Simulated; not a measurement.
Method: DFT PBE, scalar-relativistic, plane waves, PAW. All cells share a 420 eV cutoff and Γ-centred k meshes spaced about 0.3 Å⁻¹ or finer (0.25 for metals, 2π included). No spin polarisation.

This relaxed SiB3 cell comes from a structure search over trial cells.

```
Si B
1.0
     3.13337    1.80905    4.35142
    -3.13337    1.80905    4.35142
     0.00000   -3.61811    4.35142
Si B
4 12
Direct
  0.41252 0.41252 0.41252
  0.58748 0.58748 0.58748
  0.19852 0.19852 0.19852
  0.80148 0.80148 0.80148
  0.05102 0.05102 0.60393
  0.05102 0.60393 0.05102
  0.60393 0.05102 0.05102
  0.19059 0.72973 0.19059
  0.19059 0.19059 0.72973
  0.72973 0.19059 0.19059
  0.94898 0.39608 0.94898
  0.94898 0.94898 0.39608
  0.39608 0.94898 0.94898
  0.27027 0.80941 0.80941
  0.80941 0.27027 0.80941
  0.80941 0.80941 0.27027
```

Question: Is it a true minimum?

Answer: As far as tested, yes. The phonons at Γ show no imaginary mode. (Phonon run: 6×6×6 k mesh, Gaussian smearing of 0.10 eV.) After random moves of the atoms it relaxes back. Other q points weren't tested. The optical modes at Γ run from 184 to 871 cm⁻¹. Around Si on its first site lie 3 B at 2.03 Å and 1 Si at 2.28 Å; Si on its second site has 6 B at 2.06–2.08 Å; B on its first site has 4 B at 1.76–1.83 Å and 2 Si at 2.06–2.08 Å; B on its second site has 5 B at 1.76–1.93 Å and 1 Si at 2.03 Å.

Phonons of metals hang on the k mesh and the smearing.

Wall time of the runs, where recorded: PBE cell relaxation (16 atoms), 35 s on one thread; PBE phonon run, 88 s on 3 threads. They ran on AMD EPYC 9R45 (Zen 5). Launch command of the longer: `dft run input.yaml --threads 3 --pin off --max-ram 7680MiB --backend cpu --events-out ev --progress --plain --runs-dir out`. The times give a sense of scale, and aren't a controlled comparison. The hosts were shared, and the program was a development build.
